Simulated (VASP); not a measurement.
# Ni: single point with revPBE

The system is Ni.

```
CELL_PARAMETERS angstrom
2.50108 0.00000 0.00000
-1.25054 2.16600 0.00000
0.00000 0.00000 8.19457
ATOMIC_POSITIONS crystal
Ni 0.00000 0.00000 0.00000
Ni 0.00000 0.00000 0.50000
Ni 0.33333 0.66667 0.25000
Ni 0.66667 0.33333 0.75000
```

This isn't the form of Ni at room conditions, which is fcc.

```
Program                : VASP 6.6.1
Task                   : single point
Functional             : revPBE
Potentials or basis    : VASP PAW PBE potentials, release 64 (Ni)
Cutoff                 : 520 eV
k mesh                 : 19 × 19 × 5
Occupations            : fermi-dirac, width 0.1 eV
Spin                   : no spin polarisation
Dipole correction      : no
Further INCAR settings : ALGO = Fast; EDIFF = 1e-07; NBANDS = 28
```

The pressure is 0.2 GPa and the band gap on the k mesh is none (metal or under the smearing width).

Levels at points of the mesh, in eV from the Fermi level:
| k point | band 17 | band 18 | band 19 | band 20 | band 21 | band 22 | band 23 | band 24 |
| --- | --- | --- | --- | --- | --- | --- | --- | --- |
| (0.00, 0.00, 0.00) | -0.95 | -0.66 | -0.66 | -0.44 | -0.44 | -0.17 | -0.09 | -0.09 |

Wall time 2.6 min on 1 thread of Intel(R) Xeon(R) Platinum 8488C (Sapphire Rapids) (shared host), peak memory 0.23 GiB.

Caveat: the PAW data sets were made with another functional, which shifts forces and pressure a little; the run has no spin polarisation. Spin polarisation is off, so any magnetic state and its effect on volume and gap are missing.
